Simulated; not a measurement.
# HfB2/SiC/Cd: conductance for both polarities

Both polarities of the barrier in HfB2/SiC/Cd, relaxed and compared. The lower electrode is HfB2 AlB2(0001), the upper one Cd hcp(0001); the barrier is SiC wurtzite(0001) (whole bilayers). In the first transport cell, after relaxation, the nearest pair of electrode and barrier is Hf–C at 2.51 Å, at a slant, at the lower face and Cd–Si at 3.13 Å, at a slant, at the upper one. All share a net of side 3.15 Å, which strains the lower electrode by +0.0 %, the upper one by +4.0 % and the barrier by +1.9 %, against typed lattice constants near PBE's. The first steps treat the bulk electrodes alone.

Main program and level: unnamed code; PBE DFT, plane waves, PAW files, in the first sound run; inputs show where later runs differ.

Most raw output is cut from this account.

**1. The structure**

It takes space group P6/mmm (No. 191, hexagonal). Conventional cell: a = 3.150 Å, b = 3.150 Å, c = 3.490 Å, α = 90.00°, β = 90.00°, γ = 120.00°. Hf has 12 B at 2.52 Å nearest. Nearest to B lie 3 B at 1.82 Å and 6 Hf at 2.52 Å. Farther neighbours are not listed.

Coordinates:

```cif
data_structure
_symmetry_space_group_name_H-M 'P 1'
_symmetry_Int_Tables_number 1
_cell_length_a 3.1500
_cell_length_b 3.1500
_cell_length_c 3.4900
_cell_angle_alpha 90.000
_cell_angle_beta 90.000
_cell_angle_gamma 120.000
_cell_volume 29.99
loop_
_atom_site_label
_atom_site_type_symbol
_atom_site_fract_x
_atom_site_fract_y
_atom_site_fract_z
_atom_site_occupancy
Hf1 Hf 0.00000 0.00000 0.00000 1
B2 B 0.33333 0.66667 0.50000 1
B3 B 0.66667 0.33333 0.50000 1
```

**2. Layer spacing of the electrode, 3 atoms, electrode HfB2 AlB2(0001)**

The electrode is held to the junction's net and relaxed along the normal; its spacing is used for the ideal lead layers.

Input file input.yaml:

```yaml
crystal:
  lattice:
    - [3.15, 0.0, 0.0]
    - [-1.575, 2.7279800219, 0.0]
    - [0.0, 0.0, 3.49]
  atoms:
    - { symbol: Hf, position: [0.0, 0.0, 0.0] }
    - { symbol: B, position: [0.3333333333, 0.6666666667, 0.5] }
    - { symbol: B, position: [0.6666666667, 0.3333333333, 0.5] }
kpoints:
  mp_grid: { grid: [12, 12, 9] }
scf:
  occupations: { method: fermi_dirac, width: 0.1 }
  max_iter: 150
hamiltonian:
  xc: pbe
relax:
  f_tol: 0.01
  max_steps: 40
  cell: { fix: [a, b, angles] }
```

Command:

```bash
$ dft run input.yaml --threads 4 --pin off --max-ram 12288MiB --backend cpu --events-out ev --progress --plain --runs-dir out
```

Elapsed: 2.9 s, on 4 threads of Arm Neoverse V1, shared host; peak memory 0.37 GiB.

The steps of the relaxation:

| step | energy less that of the first step (eV) | largest force component (eV/Å) | pressure (GPa) | volume (Å³) |
| --- | --- | --- | --- | --- |
| 1 | 0.0000 | 0.0000 | -0.96 | 29.99 |
| 2 | -0.0001 | 0.0000 | -0.41 | 29.92 |
| 3 | -0.0001 | 0.0000 | -0.65 | 29.95 |
| 4* | -0.0001 | 0.0000 | -0.66 | 29.95 |

Relaxation steps marked * repeat the geometry before them on a plane-wave basis chosen anew for their cell, so energy and pressure can jump there.

The run keeps the 24 symmetry operations that it works with, so distortions that break them were not tested.

| conventional cell, symmetrised | before | after | change |
| --- | --- | --- | --- |
| a (Å) | 3.150 | 3.150 | -0.0 % |
| b (Å) | 3.150 | 3.150 | -0.0 % |
| c (Å) | 3.490 | 3.485 | -0.1 % |
| volume (Å³/atom) | 10.00 | 9.98 | -0.1 % |

The relaxed structure:

```
Hf B
1.0
     3.15000    0.00000    0.00000
    -1.57500    2.72798    0.00000
     0.00000    0.00000    3.48528
Hf B
1 2
Direct
  0.00000 0.00000 0.00000
  0.33333 0.66667 0.50000
  0.66667 0.33333 0.50000
```

Numbers from this step:

```
free energy  : -16036.2213 eV
Fermi energy : 20.42 eV
pressure     : -0.6551 GPa
```

The cell shrank by 0.1 % in volume.

**3. The strained electrode, 2 atoms, electrode Cd hcp(0001)**

System of this step: Cd. Symmetry: P6_3/mmc, No. 194, hexagonal system. Conventional cell: a = 3.150 Å, b = 3.150 Å, c = 5.542 Å, α = 90.00°, β = 90.00°, γ = 120.00°. Nearest to Cd lie 12 Cd at 3.15 to 3.31 Å.

input.yaml, the sections that differ from step 2:

```yaml
crystal:
  lattice:
    - [3.15, 0.0, 0.0]
    - [-1.575, 2.7279800219, 0.0]
    - [0.0, 0.0, 5.541980198]
  atoms:
    - { symbol: Cd, position: [0.0, 0.0, 0.0] }
    - { symbol: Cd, position: [0.3333333333, 0.6666666667, 0.5] }
kpoints:
  mp_grid: { grid: [12, 12, 6] }
# scf, hamiltonian, relax: as in step 2
```

Elapsed: 5 s, on 4 threads; peak memory 0.38 GiB.

Step by step:

| step | energy less that of the first step (eV) | largest force component (eV/Å) | pressure (GPa) | volume (Å³) |
| --- | --- | --- | --- | --- |
| 1 | 0.0000 | 0.0000 | -1.57 | 47.62 |
| 2 | -0.0041 | 0.0000 | -1.25 | 47.09 |
| 3 | -0.0146 | 0.0000 | 0.56 | 44.77 |
| 4 | -0.0144 | 0.0000 | 0.05 | 45.34 |
| 5 | -0.0148 | 0.0000 | 0.28 | 45.08 |
| 6* | -0.0139 | 0.0000 | 0.27 | 45.08 |

Relaxation steps marked * repeat the geometry before them on a plane-wave basis chosen anew for their cell, so energy and pressure can jump there.

The run keeps the 24 symmetry operations that it works with, so distortions that break them were not tested.

| conventional cell, symmetrised | before | after | change |
| --- | --- | --- | --- |
| a (Å) | 3.150 | 3.150 | -0.0 % |
| b (Å) | 3.150 | 3.150 | -0.0 % |
| c (Å) | 5.542 | 5.246 | -5.3 % |
| volume (Å³/atom) | 23.81 | 22.54 | -5.3 % |

Final coordinates:

```xyz
2
Lattice="3.1500 0.0000 0.0000 -1.5750 2.7280 0.0000 0.0000 0.0000 5.2457" Properties=species:S:1:pos:R:3 pbc="T T T"
Cd    0.0000    0.0000    0.0000
Cd    0.0000    1.8187    2.6229
```

Numbers from this step:

```
free energy  : -16508.8936 eV
Fermi energy : 13.97 eV
pressure     : 0.2736 GPa
```

The cell shrank by 5.3 % in volume.

**4. Relaxing the interfaces, polarity C face on the lower electrode**

System of this step: HfB2/SiC/Cd. The cell holds 18 atoms: 4 B, 2 Hf, 4 C, 4 Si and 4 Cd. Cell: a = 3.150 Å, b = 3.150 Å, c = 41.325 Å, α = 90.0°, β = 90.0°, γ = 120.0°. Vacuum lies along c.

Tunnelling depends exponentially on distance, so the interfaces are relaxed first. A short slab in vacuum serves: only the barrier and the layers next to it are taken over, and later cells can add or drop layers in the barrier's middle. The dipole correction removes the field that unlike faces would set up across the vacuum.

Input file input.yaml:

```yaml
crystal:
  lattice:
    - [3.15, 0.0, 0.0]
    - [-1.575, 2.7279800219, 0.0]
    - [0.0, 0.0, 41.3245191778]
  atoms:
    - { symbol: B, position: [0.33333333, 0.66666667, 0.1935896693] }
    - { symbol: B, position: [0.66666667, 0.33333333, 0.1935896693] }
    - { symbol: Hf, position: [0.0, 0.0, 0.2358164159] }
    - { symbol: B, position: [0.33333333, 0.66666667, 0.2780431625] }
    - { symbol: B, position: [0.66666667, 0.33333333, 0.2780431625] }
    - { symbol: Hf, position: [0.0, 0.0, 0.3202699091] }
    - { symbol: C, position: [0.33333333, 0.66666667, 0.3638685688] }
    - { symbol: Si, position: [0.66666667, 0.33333333, 0.3787540111] }
    - { symbol: C, position: [0.66666667, 0.33333333, 0.424378497] }
    - { symbol: Si, position: [0.33333333, 0.66666667, 0.4392639393] }
    - { symbol: C, position: [0.33333333, 0.66666667, 0.4848884252] }
    - { symbol: Si, position: [0.66666667, 0.33333333, 0.4997738675] }
    - { symbol: C, position: [0.66666667, 0.33333333, 0.5453983534] }
    - { symbol: Si, position: [0.33333333, 0.66666667, 0.5602837958] }
    - { symbol: Cd, position: [0.66666667, 0.33333333, 0.6052471844] }
    - { symbol: Cd, position: [0.33333333, 0.66666667, 0.6723015665] }
    - { symbol: Cd, position: [0.66666667, 0.33333333, 0.7393559486] }
    - { symbol: Cd, position: [0.33333333, 0.66666667, 0.8064103307] }
kpoints:
  mp_grid: { grid: [8, 8, 1] }
scf:
  occupations: { method: fermi_dirac, width: 0.1 }
  max_iter: 150
hamiltonian:
  xc: pbe
efield:
  axis: 3
  dipole_correction: true
relax:
  f_tol: 0.04
  max_steps: 90
output:
  forces: true
```

Run time: 63 s. Hardware: 4 threads; peak memory 1.2 GiB.

Relaxation path:

| step | energy less that of the first step (eV) | largest force component (eV/Å) |
| --- | --- | --- |
| 1 | 0.0000 | 3.4531 |
| 2 | -0.6356 | 1.5956 |
| 3 | -0.9094 | 0.4820 |
| 4 | -1.0026 | 0.1711 |
| 5 | -1.0216 | 0.1534 |
| 6 | -1.0235 | 0.0502 |
| 7 | -1.0236 | 0.0131 |

The run keeps the 6 symmetry operations that it works with, so distortions that break them were not tested.

The atoms that moved most (Å):

| atom | dx | dy | dz | length |
| --- | --- | --- | --- | --- |
| Cd15 | 0.000 | 0.000 | 0.633 | 0.633 |
| Cd16 | 0.000 | 0.000 | 0.441 | 0.441 |
| Cd17 | 0.000 | 0.000 | 0.232 | 0.232 |
| C7 | 0.000 | 0.000 | -0.195 | 0.195 |
| Si8 | 0.000 | 0.000 | -0.173 | 0.173 |
| Cd18 | 0.000 | 0.000 | 0.169 | 0.169 |
| C9 | 0.000 | 0.000 | -0.159 | 0.159 |
| Si10 | 0.000 | 0.000 | -0.151 | 0.151 |

Final coordinates:

```cif
data_structure
_symmetry_space_group_name_H-M 'P 1'
_symmetry_Int_Tables_number 1
_cell_length_a 3.1500
_cell_length_b 3.1500
_cell_length_c 41.3245
_cell_angle_alpha 90.000
_cell_angle_beta 90.000
_cell_angle_gamma 120.000
_cell_volume 355.11
loop_
_atom_site_label
_atom_site_type_symbol
_atom_site_fract_x
_atom_site_fract_y
_atom_site_fract_z
_atom_site_occupancy
B1 B 0.33333 0.66667 0.19361 1
B2 B 0.66667 0.33333 0.19376 1
Hf3 Hf 0.00000 0.00000 0.23324 1
B4 B 0.33333 0.66667 0.27579 1
B5 B 0.66667 0.33333 0.27625 1
Hf6 Hf 0.00000 0.00000 0.31719 1
C7 C 0.33333 0.66667 0.35915 1
Si8 Si 0.66667 0.33333 0.37456 1
C9 C 0.66667 0.33333 0.42052 1
Si10 Si 0.33333 0.66667 0.43560 1
C11 C 0.33333 0.66667 0.48165 1
Si12 Si 0.66667 0.33333 0.49688 1
C13 C 0.66667 0.33333 0.54314 1
Si14 Si 0.33333 0.66667 0.55893 1
Cd15 Cd 0.66667 0.33333 0.62056 1
Cd16 Cd 0.33333 0.66667 0.68297 1
Cd17 Cd 0.66667 0.33333 0.74497 1
Cd18 Cd 0.33333 0.66667 0.81051 1
```

This step gave:

| Quantity | Value |
| --- | --- |
| free energy | -68634.5742 eV |
| Fermi energy | 7.843 eV |
| work function, upper face | 3.962 eV |
| work function, lower face | 6.066 eV |
| dipole moment | 0.09989 e·Å |
| dipole field | 0.05090 V/Å |

The largest force component on a free atom ends at 0.013 eV/Å. The work functions of the outer faces are 6.07 and 3.96 eV.

**5. The open system: T(E), polarity C face on the lower electrode, gap between the electrodes 12.54 Å**

This step: PBE DFT, plane waves, PAW files; ballistic transmission by layer matching between semi-infinite leads.

System of this step: HfB2/SiC/Cd. The cell holds 41 atoms: 8 Hf, 14 B, 4 C, 4 Si and 11 Cd. Cell: a = 3.150 Å, b = 3.150 Å, c = 77.077 Å, α = 90.0°, β = 90.0°, γ = 120.0°. Regions: left electrode, 22 atoms (8 Hf and 14 B); barrier, 8 atoms (4 C and 4 Si); right electrode, 11 atoms (11 Cd). Vacuum lies along c.

The relaxed core is set between ideal electrode layers (this cell holds 8 atomic planes between the electrodes; where that differs from the relaxed slab, whole periods were copied in or cut out without a new relaxation), which the solver continues as semi-infinite leads. A wide energy window on a coarse mesh (12×12) shows where the Fermi level lies against the barrier's bands; the projected density of states shows how far the metals' states reach in.

Input file input.yaml:

```yaml
crystal:
  lattice:
    - [3.15, 0.0, 0.0]
    - [-1.575, 2.7279800219, 0.0]
    - [0.0, 0.0, 77.0770170458]
  atoms:
    - { symbol: Hf, position: [0.0, 0.0, 0.0908182526] }
    - { symbol: B, position: [0.33333333, 0.66666667, 0.1134273308] }
    - { symbol: B, position: [0.66666667, 0.33333333, 0.1134273308] }
    - { symbol: Hf, position: [0.0, 0.0, 0.1360364091] }
    - { symbol: B, position: [0.33333333, 0.66666667, 0.1586454874] }
    - { symbol: B, position: [0.66666667, 0.33333333, 0.1586454874] }
    - { symbol: Hf, position: [0.0, 0.0, 0.1812545656] }
    - { symbol: B, position: [0.33333333, 0.66666667, 0.2038636439] }
[... 29 atom lines left out ...]
    - { symbol: Cd, position: [0.33333333, 0.66666667, 0.8070948906] }
    - { symbol: Cd, position: [0.66666667, 0.33333333, 0.8411238429] }
    - { symbol: Cd, position: [0.33333333, 0.66666667, 0.8751527952] }
    - { symbol: Cd, position: [0.66666667, 0.33333333, 0.9091817474] }
kpoints:
  mp_grid: { grid: [12, 12, 1] }
scf:
  occupations: { method: fermi_dirac, width: 0.1 }
  max_iter: 150
hamiltonian:
  xc: pbe
output:
  transmission:
    kmesh: [12, 12]
    e_range: [-4, 2]
    de: 0.1
    leads: [[9, 12], [35, 37]]
  dos: { projected: true, e_range: [-6, 5], de: 0.05 }
  write_potential: true
  write_density: true
  volumetric_format: npy
  elf: true
```

It took 7 min on 4 threads; peak memory 6.3 GiB; 28 min of CPU time.

Numbers from this step:

| Property | Result |
| --- | --- |
| free energy | -222320.1423 eV |
| Fermi energy | 13.16 eV |
| level to which the leads are filled | 0 eV from the Fermi level |
| transmission at the Fermi level (a spin, zone mean) | 0.002547 |
| channels of the lower lead | 0.3403 |
| channels of the upper lead | 1.090 |
| potential step in the lower lead | 53.7 meV |
| potential step in the upper lead | 15.6 meV |

One spin. Transmission, zone mean against energy, zero at the Fermi level:

energy (eV), transmission, zone mean and a bar:
```
    -4.00      0.281 ##############################
    -3.80      0.229 ########################
    -3.70      0.187 ####################
    -3.40      0.098 ##########
    -3.10      0.040 ####
    -2.90      0.045 #####
    -2.60      0.040 ####
    -2.30      0.050 #####
    -2.20      0.061 ######
    -2.00      0.042 ####
    -1.70      0.015 ##
    -1.40      0.009 #
    -1.10      0.009 #
    -0.90      0.008 #
    -0.60      0.001 
    -0.30      0.001 
     0.00      0.003 
     0.30      0.003 
     0.60      0.005 
     0.90      0.019 ##
     1.10      0.022 ##
     1.40      0.046 #####
     1.70      0.212 #######################
     2.00      0.167 ##################
```

One spin. Open channels, zone mean against energy, zero at the Fermi level:

| energy (eV) | lower lead | upper lead |
| --- | --- | --- |
| -4.00 | 1.32 | 0.632 |
| -3.80 | 1.32 | 0.757 |
| -3.70 | 1.19 | 0.757 |
| -3.50 | 0.861 | 0.757 |
| -3.40 | 0.674 | 0.757 |
| -3.20 | 0.299 | 0.840 |
| -3.00 | 0.569 | 0.840 |
| -2.90 | 0.75 | 0.840 |
| -2.70 | 0.674 | 0.840 |
| -2.50 | 0.729 | 0.861 |
| -2.40 | 0.812 | 0.882 |
| -2.20 | 0.854 | 0.958 |
| -2.10 | 0.854 | 0.917 |
| -1.90 | 0.812 | 1 |
| -1.70 | 0.854 | 1 |
| -1.60 | 0.604 | 0.965 |
| -1.40 | 0.604 | 0.924 |
| -1.20 | 0.646 | 1.09 |
| -1.10 | 0.632 | 1.09 |
| -0.90 | 0.632 | 0.757 |
| -0.80 | 0.465 | 0.868 |
| -0.60 | 0.174 | 0.826 |
| -0.40 | 0.257 | 0.993 |
| -0.30 | 0.257 | 0.910 |
| -0.10 | 0.340 | 1.01 |
| 0.00 | 0.340 | 1.09 |
| 0.10 | 0.340 | 1.05 |
| 0.20 | 0.507 | 0.924 |
| 0.40 | 0.521 | 1.01 |
| 0.50 | 0.604 | 1.34 |
| 0.70 | 0.688 | 1.23 |
| 0.90 | 0.854 | 1.22 |
| 1.00 | 1.03 | 1.30 |
| 1.20 | 1.08 | 1.26 |
| 1.40 | 1.41 | 1.30 |
| 1.50 | 1.66 | 1.47 |
| 1.70 | 1.73 | 1.38 |
| 1.80 | 1.69 | 1.51 |
| 2.00 | 1.69 | 1.47 |

Transmission over k1 and k2. At 0.0000 eV from the Fermi level.

Ten even steps from '0' (0.00 × 1e-2) to '9' (1.99 × 1e-2):
```
000000009009
600000006000
000000000000
600003000069
000033330000
000003630000
000003333000
696000030000
000000000000
600060000000
090090000000
006060006060
```
Columns: k1 (b1) from -0.5 to 0.417; rows upwards: k2 (b2) from -0.5 to 0.417.

Open channels of the lower lead over k1 and k2. At 0.0000 eV from the Fermi level.

Values, 12 rows by 12 columns:
```
0.00 0.00 0.00 0.00 0.00 0.00 0.00 0.00 1.00 0.00 0.00 1.00
1.00 0.00 0.00 0.00 2.00 0.00 0.00 0.00 1.00 0.00 0.00 0.00
0.00 0.00 0.00 0.00 0.00 0.00 0.00 0.00 0.00 0.00 0.00 0.00
1.00 0.00 2.00 0.00 0.00 2.00 0.00 0.00 2.00 0.00 1.00 1.00
0.00 0.00 0.00 0.00 2.00 1.00 1.00 2.00 0.00 0.00 0.00 0.00
0.00 0.00 0.00 0.00 0.00 1.00 1.00 1.00 0.00 0.00 0.00 0.00
0.00 0.00 0.00 0.00 0.00 2.00 1.00 1.00 2.00 0.00 0.00 0.00
1.00 1.00 1.00 0.00 2.00 0.00 0.00 2.00 0.00 0.00 2.00 0.00
0.00 0.00 0.00 0.00 0.00 0.00 0.00 0.00 0.00 0.00 0.00 0.00
1.00 0.00 0.00 0.00 1.00 0.00 0.00 0.00 2.00 0.00 0.00 0.00
0.00 1.00 0.00 0.00 1.00 0.00 0.00 0.00 0.00 0.00 0.00 0.00
0.00 0.00 1.00 0.00 1.00 0.00 0.00 0.00 1.00 0.00 1.00 0.00
```
Columns: k1 (b1) from -0.5 to 0.417; rows upwards: k2 (b2) from -0.5 to 0.417.

Open channels of the upper lead over k1 and k2. At 0.0000 eV from the Fermi level.

Ten even steps from '_' (0.00) to '@' (3.00):
```
**__--------__**********
------______------**@@**
----__--------__----****
----__----------__----**
**--__------------__--**
**__------------------__
****--__------------__--
--**----__----------__--
--****----__--------__--
--**@@**------______----
************__--------__
****------******------**
```
Columns: k1 (b1) from -0.5 to 0.417; rows upwards: k2 (b2) from -0.5 to 0.417.

Projected DOS an atom over height of the atomic layer and energy from the Fermi level. Layers: Hf B2 Hf B2 Hf B2 Hf B2 Hf B2 Hf B2 Hf B2 Hf C Si C Si C Si C Si Cd Cd Cd Cd Cd Cd Cd Cd Cd Cd Cd; projections on atoms miss part of the total, and the computed bands can run out at the top of the range; a column is the mean of 3 neighbouring layers, the last of those left over.

Ten even steps from '_' (0.02 states/eV) to '@' (0.94 states/eV), each cell a mean:
```
@@**%%++%%--++..________
##++@@++%%::--::________
**==##++##::--::________
##==**==##::--::________
##--**--##----::________
##--++--##--::..________
++--++--++::::..________
++::==--++..............
--..--::==..__..........
==__....::____::::......
**______..____::::......
--........____..__......
==..::..::____..........
++::--::--____..::::::::
++--==--==....::::::::::
====++====::::--......::
==++++++++==--==::::::::
++########**++==::::::::
======++==++++==..::..::
--------==**++==::::::::
--==------++----::::::..
..::::--::++----........
```
Columns: height of the atomic layer (Å) from 8.74 to 70.1 (not evenly spaced); rows upwards: energy from the Fermi level (eV) from -6 to 5.

Electrostatic potential energy in the ca plane at fractional y = 0.333, with atoms of B and Si and C and Cd within 0.2 Å of it. With pseudopotentials it is smooth inside the atoms' cores, unlike the true potential.

Values in eV, 5 rows by 16 columns, each cell a mean:
```
 17  18  18  18  18  16  12  10   0   5  10   9  -4  10  10  -1
 17  18  18  18  18  17  15  13 -19  -7  14   2 -27  11  13 -20
 17  18  18  18  18  16  12  11  -1   5  10   8  -5  10  10  -2
 17  18  18  18  17  15   5   2  10  10  -1   8  10   4   2  10
 17  18  18  18  17  15   4   1  10   9  -1   8  10   4   1  10
```
Columns run along c (16.0 Å, from fractional 0.00 to 0.21 of the cell; values clipped at the 3rd and 97th percentile), rows up along a (3.1 Å). Atoms in or near the plane, at fractional coordinates: B at (0.11, 0.67), B at (0.16, 0.67), B at (0.20, 0.67).

Valence density in the ca plane at fractional y = 0.333, with atoms of B and Si and C and Cd within 0.2 Å of it. It is the smooth field of the valence electrons, not physical close to the nuclei.

Ten steps, logarithmic in the rise over the least value, from '0' (0 e/Å³) to '9' (23 e/Å³), each cell a mean:
```
12232100012211122321000135531000110000245420
23443200011101234432000368863000000001588741
33444200011002334442000379973100000002699851
23443200011111234432000268862000000001478741
11222100012211112221000124421000110000244310
00111100112110001111000001100001221000011000
00011100112110000111000000000001332000000000
00111100112210001111000001100001221000011100
```
Columns run along c (16.0 Å, from fractional 0.45 to 0.66 of the cell), rows up along a (3.1 Å). Atoms in or near the plane, at fractional coordinates: C at (0.46, 0.67), Si at (0.50, 0.67), C at (0.53, 0.67), Cd at (0.57, 0.67), Cd at (0.64, 0.67).

ELF in the ca plane at fractional y = 0.333, with atoms of B and Si and C and Cd within 0.2 Å of it. It is the smooth field of the valence electrons, not physical close to the nuclei.

Values, 5 rows by 16 columns, each cell a mean:
```
0.00 0.00 0.00 0.03 0.23 0.50 0.31 0.31 0.58 0.56 0.22 0.50 0.59 0.37 0.29 0.59
0.00 0.00 0.00 0.03 0.27 0.64 0.57 0.53 0.30 0.47 0.43 0.57 0.18 0.56 0.50 0.29
0.00 0.00 0.00 0.03 0.23 0.51 0.32 0.32 0.58 0.56 0.23 0.50 0.57 0.38 0.30 0.58
0.00 0.00 0.00 0.02 0.17 0.29 0.20 0.24 0.53 0.40 0.25 0.31 0.58 0.23 0.23 0.53
0.00 0.00 0.00 0.02 0.17 0.28 0.20 0.25 0.52 0.39 0.26 0.30 0.58 0.24 0.24 0.53
```
Columns run along c (16.0 Å, from fractional 0.00 to 0.21 of the cell), rows up along a (3.1 Å). Atoms in or near the plane, at fractional coordinates: B at (0.11, 0.67), B at (0.16, 0.67), B at (0.20, 0.67).

At the Fermi level the transmission is 0.0025, as a zone mean for one spin on this coarse mesh. At the Fermi level the layers of this cell's barrier hold from 0.016 to 0.44 states an eV and atom. In the worse lead the potential repeats within 54 meV, which the program flags as too much for a lead, so G carries that doubt.

[end of part 1 of 3]

[Logs are printed without paths, hosts, clocks, repeated set-up lines and the standing remarks that a program may print on its own settings, such as how far it seeks lower states.]

[Hosts, paths, dates, database ids (printed as entryN), source tags and the programs' standing remarks are cut or masked in the printed files.]
